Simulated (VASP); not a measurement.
Write the native input for VASP 6.6.1 that does the following.

```yaml
Task: relaxation of the atoms
Functional: PBE
Dispersion: D3(BJ)
Potentials_or_basis: VASP PAW PBE potentials, release 64 (Si, Co, H)
Cutoff: 520 eV
k_mesh: 10 × 10 × 1
Occupations: methfessel-paxton, width 0.1 eV
Spin: no spin polarisation
Dipole_correction: yes
Further_INCAR_settings: ALGO = Fast; EDIFF = 1e-06; IBRION = 2; EDIFFG = -0.02; NSW = 90
```

The structure of Co2Si12H (an interface model) lies in POSCAR:

```
Co2Si12H
1.0
    3.8324339100      0.0000000000      0.0000000000
   -1.9162169100      3.3189851700      0.0000000000
    0.0000000000      0.0000000000     30.3404233700
Si Co H
12 2 1
Direct
    0.0000000000      0.0000000000      0.2471949700
    0.6666670000      0.3333330000      0.2729789200
    0.6666670000      0.3333330000      0.3503307600
    0.3333330000      0.6666670000      0.3761147100
    0.3333330000      0.6666670000      0.4534665600
    0.0000000000      0.0000000000      0.4792505100
    0.0000000000      0.0000000000      0.5565990700
    0.6666670000      0.3333330000      0.5823830200
    0.6666670000      0.3333330000      0.6548935400
    0.0000000000      1.0000000000      0.7040103700
    0.3333340000      0.6666660000      0.7531272000
    0.6666670000      0.3333330000      0.8022440300
    0.3333340000      0.6666660000      0.6794519500
    0.0000000000      1.0000000000      0.7776856100
    0.0000000000      0.0000000000      0.1977559700
```

The cell was built by a generator and needn't be a form met in nature.

One way to write it, as run:

INCAR

```
PREC = Accurate
ENCUT = 520
EDIFF = 1E-6
ISMEAR = 1
SIGMA = 0.1
LREAL = F
LASPH = T
NELM = 120
ALGO = Fast
ISIF = 2
LWAVE = F
LCHARG = F
LDIPOL = T
IDIPOL = 3
DIPOL = 0.5 0.5 0.526
GGA = PE
IVDW = 12
IBRION = 2
NSW = 90
EDIFFG = -0.02
```

KPOINTS

```
Automatic mesh
0
Gamma
  10 10 1
```

Potentials or basis: VASP PAW PBE potentials, release 64 (Si, Co, H).

Launch:

```sh
$ cat potpaw_PBE.64/Si/POTCAR potpaw_PBE.64/Co/POTCAR potpaw_PBE.64/H/POTCAR > POTCAR
$ mpirun -np 1 vasp_std > vasp.out
```

Results of the run:

```yaml
Energy_gained_by_relaxing: 24.8 meV/atom
Ionic_steps: 28
Largest_force_after_relaxing: 0.018 eV/Å
Band_gap_on_the_k_mesh: none (metal or under the smearing width)
Dispersion_energy_per_atom: -0.299 eV
```

It took 110 min on 1 thread of Intel(R) Xeon(R) Platinum 8488C (Sapphire Rapids) (shared host), peak memory 0.67 GiB.
